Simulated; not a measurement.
Notes on RbLaS

```
La S Rb
1.0
     4.21669   -0.06801    0.02629
    -2.16724    3.86359    0.03959
    -2.08120    1.41887    7.37848
La S Rb
1 1 1
Direct
  0.45846 0.51725 0.49416
  0.20607 0.79631 0.73911
  0.01426 0.98823 0.00021
```

Single point with r2SCAN, no spin polarisation. Cutoff 500 eV, PAW datasets, 5×5×3 (shifted by 0, 0, 0.5 steps) k mesh, fermi-dirac filling (width 0.1 eV).

(1) Which atom feels the largest force, and which way?

(2) Is it stable against the elements?

(3) What happens at the Fermi level?

(4) How is the charge shared?

(5) Describe some of the short contacts.

Origin: a cell with a point defect, so it need not be a known compound. Caveats: many states at the Fermi level without spin polarisation, so a magnetic state may lie lower; the k mesh is coarse if the cell is a metal; atoms or cell far from equilibrium; f levels without a U or exact exchange are poorly placed.

## Answers

(1) The largest is on S2: 1.99 eV/Å, components (0.68, -0.47, -1.81). It makes 157° with the line to a nearest neighbour, Rb3 at 2.85 Å, pointing away from it.

(2) -0.98 eV an atom against the elements' usual phases (free molecules for gases, crystals otherwise, with no correction for O₂ or N₂), so it is bound against them; other compounds may still compete. Relaxing would lower it.

(3) It is a metal, with about 4.3 states/eV a cell as the mean within 0.25 eV of the Fermi level, mostly La d (69 %).

(4) Bader charges in e: Rb +0.67, La +0.76, S -1.44. In the mean La gives up most and S takes most.

(5) S–Rb at 2.85 Å: least valence density 0.21 e/Å³ and ELF 0.12 there. La–S at 3.00 Å: least valence density 0.24 e/Å³ and ELF 0.24 there. Both are smooth PAW fields, read partly inside the augmentation spheres.

The run behind this (3 atoms in its input) took 47 s of wall time on 2 threads (processor not recorded). The program was a development build.
